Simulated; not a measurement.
Input, command and steps of a relaxation.

```yaml
crystal:
  lattice:
    - [5.1791448868, 0.0, 0.0]
    - [-2.5895724434, 4.4852710419, 0.0]
    - [0.0, 0.0, 4.4248111733]
  atoms:
    - { symbol: Ca, position: [0.3333333333, 0.6666666667, 0.75] }
    - { symbol: Ca, position: [0.6666666667, 0.3333333333, 0.25] }
    - { symbol: H, position: [0.146, 0.2919999999, 0.25] }
    - { symbol: H, position: [0.854, 0.146, 0.75] }
    - { symbol: H, position: [0.854, 0.7080000001, 0.75] }
    - { symbol: H, position: [0.146, 0.854, 0.25] }
    - { symbol: H, position: [0.7080000001, 0.854, 0.25] }
    - { symbol: H, position: [0.2919999999, 0.146, 0.75] }
    - { symbol: Pd, position: [0.0, 0.0, 0.5] }
    - { symbol: Pd, position: [0.0, 0.0, 0.0] }
basis:
  ecutwfc: 420
kpoints:
  mp_grid: { grid: [6, 6, 4] }
hamiltonian:
  xc: pbe
scf:
  occupations: { method: gaussian, width: 0.1 }
  lower_state_search: "off"
output:
  forces: true
  stress: true
  eigenvalues: true
relax:
  adjacent_minimum: "off"
  f_tol: 0.04
  max_steps: 70
  cell: { stress_tol: 0.4 }
```

```bash
dft run input.yaml --threads 1 --pin off --max-ram 2560MiB --backend cpu --events-out ev --progress --plain --runs-dir out
```

These are results of an electronic-structure code, DFT PBE, scalar-relativistic, plane waves, PAW, not measurements.

Of 10 frames 9 are shown, positions in Å and forces in eV/Å; the SCF threshold varies from step to step. Steps run on the plane waves of an earlier cell, with a Pulay correction in the pressure. The basis is chosen afresh for the last frame, the zero of the energies, and at times for earlier ones too; energy and pressure can step there, also at an unchanged geometry. Here that happened at step 7 (-5 meV/atom, 0.6 GPa); frames between the last choice of the basis and such a step carry an error that grows, as the cell changes, to that size.

```xyz
10
Lattice="5.1791 0.0000 0.0000 -2.5896 4.4853 0.0000 0.0000 0.0000 4.4248" Properties=species:S:1:pos:R:3:forces:R:3 pbc="T T T" step=1 free_energy_over_end_meV_per_atom=383.94 pressure_GPa=31.17
Ca    0.0000    2.9902    3.3186    0.0000    0.0000    0.0000
Ca    2.5896    1.4951    1.1062    0.0000    0.0000    0.0000
H     0.0000    1.3097    1.1062    0.0000    1.6012    0.0000
H     4.0449    0.6549    3.3186   -1.3867    0.8006    0.0000
H     2.5896    3.1756    3.3186    0.0000   -1.6012    0.0000
H    -1.4553    3.8304    1.1062    1.3867   -0.8006    0.0000
H     1.4553    3.8304    1.1062   -1.3867   -0.8006    0.0000
H     1.1342    0.6549    3.3186    1.3867    0.8006    0.0000
Pd    0.0000    0.0000    2.2124    0.0000    0.0000    0.0000
Pd    0.0000    0.0000    0.0000    0.0000    0.0000    0.0000
10
Lattice="5.1984 0.0000 0.0000 -2.5992 4.5019 0.0000 0.0000 0.0000 4.6405" Properties=species:S:1:pos:R:3:forces:R:3 pbc="T T T" step=2 free_energy_over_end_meV_per_atom=178.69 pressure_GPa=16.43
Ca    0.0000    3.0013    3.4804    0.0000    0.0000    0.0000
Ca    2.5992    1.5006    1.1601    0.0000    0.0000    0.0000
H     0.0000    1.3414    1.1601    0.0000    0.8912    0.0000
H     4.0366    0.6707    3.4804   -0.7718    0.4456    0.0000
H     2.5992    3.1605    3.4804    0.0000   -0.8912    0.0000
H    -1.4375    3.8312    1.1601    0.7718   -0.4456    0.0000
H     1.4375    3.8312    1.1601   -0.7718   -0.4456    0.0000
H     1.1617    0.6707    3.4804    0.7718    0.4456    0.0000
Pd    0.0000    0.0000    2.3202    0.0000    0.0000    0.0000
Pd    0.0000    0.0000    0.0000    0.0000    0.0000    0.0000
10
Lattice="5.1653 0.0000 0.0000 -2.5827 4.4733 0.0000 0.0000 0.0000 4.8589" Properties=species:S:1:pos:R:3:forces:R:3 pbc="T T T" step=3 free_energy_over_end_meV_per_atom=65.39 pressure_GPa=7.31
Ca    0.0000    2.9822    3.6442    0.0000    0.0000    0.0000
Ca    2.5827    1.4911    1.2147    0.0000    0.0000    0.0000
H     0.0000    1.3667    1.2147    0.0000    0.3977    0.0000
H     3.9817    0.6834    3.6442   -0.3444    0.1988    0.0000
H     2.5827    3.1066    3.6442    0.0000   -0.3977    0.0000
H    -1.3991    3.7900    1.2147    0.3444   -0.1988    0.0000
H     1.3991    3.7900    1.2147   -0.3444   -0.1988    0.0000
H     1.1836    0.6834    3.6442    0.3444    0.1988    0.0000
Pd    0.0000    0.0000    2.4294    0.0000    0.0000    0.0000
Pd    0.0000    0.0000    0.0000    0.0000    0.0000    0.0000
10
Lattice="5.0370 0.0000 0.0000 -2.5185 4.3622 0.0000 0.0000 0.0000 5.0749" Properties=species:S:1:pos:R:3:forces:R:3 pbc="T T T" step=4 free_energy_over_end_meV_per_atom=14.12 pressure_GPa=3.34
Ca    0.0000    2.9081    3.8062    0.0000    0.0000    0.0000
Ca    2.5185    1.4541    1.2687    0.0000    0.0000    0.0000
H     0.0000    1.3736    1.2687    0.0000    0.1204    0.0000
H     3.8474    0.6868    3.8062   -0.1043    0.0602    0.0000
H     2.5185    2.9886    3.8062    0.0000   -0.1204    0.0000
H    -1.3289    3.6754    1.2687    0.1043   -0.0602    0.0000
H     1.3289    3.6754    1.2687   -0.1043   -0.0602    0.0000
H     1.1895    0.6868    3.8062    0.1043    0.0602    0.0000
Pd    0.0000    0.0000    2.5375    0.0000    0.0000    0.0000
Pd    0.0000    0.0000    0.0000    0.0000    0.0000    0.0000
10
Lattice="5.0846 0.0000 0.0000 -2.5423 4.4033 0.0000 0.0000 0.0000 5.2526" Properties=species:S:1:pos:R:3:forces:R:3 pbc="T T T" step=5 free_energy_over_end_meV_per_atom=8.85 pressure_GPa=-2.43
Ca    0.0000    2.9356    3.9394    0.0000    0.0000    0.0000
Ca    2.5423    1.4678    1.3131    0.0000    0.0000    0.0000
H     0.0000    1.3900    1.3131    0.0000   -0.1095    0.0000
H     3.8808    0.6950    3.9394    0.0948   -0.0547    0.0000
H     2.5423    3.0134    3.9394    0.0000    0.1095    0.0000
H    -1.3385    3.7084    1.3131   -0.0948    0.0547    0.0000
H     1.3385    3.7084    1.3131    0.0948    0.0547    0.0000
H     1.2038    0.6950    3.9394   -0.0948   -0.0547    0.0000
Pd    0.0000    0.0000    2.6263    0.0000    0.0000    0.0000
Pd    0.0000    0.0000    0.0000    0.0000    0.0000    0.0000
10
Lattice="5.0047 0.0000 0.0000 -2.5023 4.3342 0.0000 0.0000 0.0000 5.2330" Properties=species:S:1:pos:R:3:forces:R:3 pbc="T T T" step=6 free_energy_over_end_meV_per_atom=5.59 pressure_GPa=0.00
Ca    0.0000    2.8894    3.9247    0.0000    0.0000    0.0000
Ca    2.5023    1.4447    1.3082    0.0000    0.0000    0.0000
H     0.0000    1.3751    1.3082    0.0000   -0.0265    0.0000
H     3.8138    0.6876    3.9247    0.0230   -0.0133    0.0000
H     2.5023    2.9591    3.9247    0.0000    0.0265    0.0000
H    -1.3115    3.6466    1.3082   -0.0230    0.0133    0.0000
H     1.3115    3.6466    1.3082    0.0230    0.0133    0.0000
H     1.1909    0.6876    3.9247   -0.0230   -0.0133    0.0000
Pd    0.0000    0.0000    2.6165    0.0000    0.0000    0.0000
Pd    0.0000    0.0000    0.0000    0.0000    0.0000    0.0000
10
Lattice="5.0047 0.0000 0.0000 -2.5023 4.3342 0.0000 0.0000 0.0000 5.2330" Properties=species:S:1:pos:R:3:forces:R:3 pbc="T T T" step=7 free_energy_over_end_meV_per_atom=0.48 pressure_GPa=0.59
Ca    0.0000    2.8894    3.9247    0.0000    0.0000    0.0000
Ca    2.5023    1.4447    1.3082    0.0000    0.0000    0.0000
H     0.0000    1.3751    1.3082    0.0000   -0.0284    0.0000
H     3.8138    0.6876    3.9247    0.0246   -0.0142    0.0000
H     2.5023    2.9591    3.9247    0.0000    0.0284    0.0000
H    -1.3115    3.6466    1.3082   -0.0246    0.0142    0.0000
H     1.3115    3.6466    1.3082    0.0246    0.0142    0.0000
H     1.1909    0.6876    3.9247   -0.0246   -0.0142    0.0000
Pd    0.0000    0.0000    2.6165    0.0000    0.0000    0.0000
Pd    0.0000    0.0000    0.0000    0.0000    0.0000    0.0000
10
Lattice="5.0102 0.0000 0.0000 -2.5051 4.3390 0.0000 0.0000 0.0000 5.2575" Properties=species:S:1:pos:R:3:forces:R:3 pbc="T T T" step=8 free_energy_over_end_meV_per_atom=0.12 pressure_GPa=0.27
Ca    0.0000    2.8926    3.9431    0.0000    0.0000    0.0000
Ca    2.5051    1.4463    1.3144    0.0000    0.0000    0.0000
H     0.0000    1.3653    1.3144    0.0000    0.0050    0.0000
H     3.8278    0.6826    3.9431   -0.0043    0.0025    0.0000
H     2.5051    2.9737    3.9431    0.0000   -0.0050    0.0000
H    -1.3227    3.6563    1.3144    0.0043   -0.0025    0.0000
H     1.3227    3.6563    1.3144   -0.0043   -0.0025    0.0000
H     1.1824    0.6826    3.9431    0.0043    0.0025    0.0000
Pd    0.0000    0.0000    2.6287    0.0000    0.0000    0.0000
Pd    0.0000    0.0000    0.0000    0.0000    0.0000    0.0000
10
Lattice="5.0113 0.0000 0.0000 -2.5057 4.3399 0.0000 0.0000 0.0000 5.2711" Properties=species:S:1:pos:R:3:forces:R:3 pbc="T T T" step=10 free_energy_over_end_meV_per_atom=0.00 pressure_GPa=0.00
Ca    0.0000    2.8933    3.9533    0.0000    0.0000    0.0000
Ca    2.5057    1.4466    1.3178    0.0000    0.0000    0.0000
H     0.0000    1.3644    1.3178    0.0000   -0.0010    0.0000
H     3.8297    0.6822    3.9533    0.0009   -0.0005    0.0000
H     2.5057    2.9755    3.9533    0.0000    0.0010    0.0000
H    -1.3240    3.6577    1.3178   -0.0009    0.0005    0.0000
H     1.3240    3.6577    1.3178    0.0009    0.0005    0.0000
H     1.1816    0.6822    3.9533   -0.0009   -0.0005    0.0000
Pd    0.0000    0.0000    2.6355    0.0000    0.0000    0.0000
Pd    0.0000    0.0000    0.0000    0.0000    0.0000    0.0000
```

The start puts this composition into another compound's structure type, which needn't suit it. At the end the space group is P6_3/mmc (tolerance 0.05 Å).

The run took 54 s on 1 thread of Arm Neoverse V2, with other jobs on the host, peak memory 0.4 GiB.

The k mesh is coarse.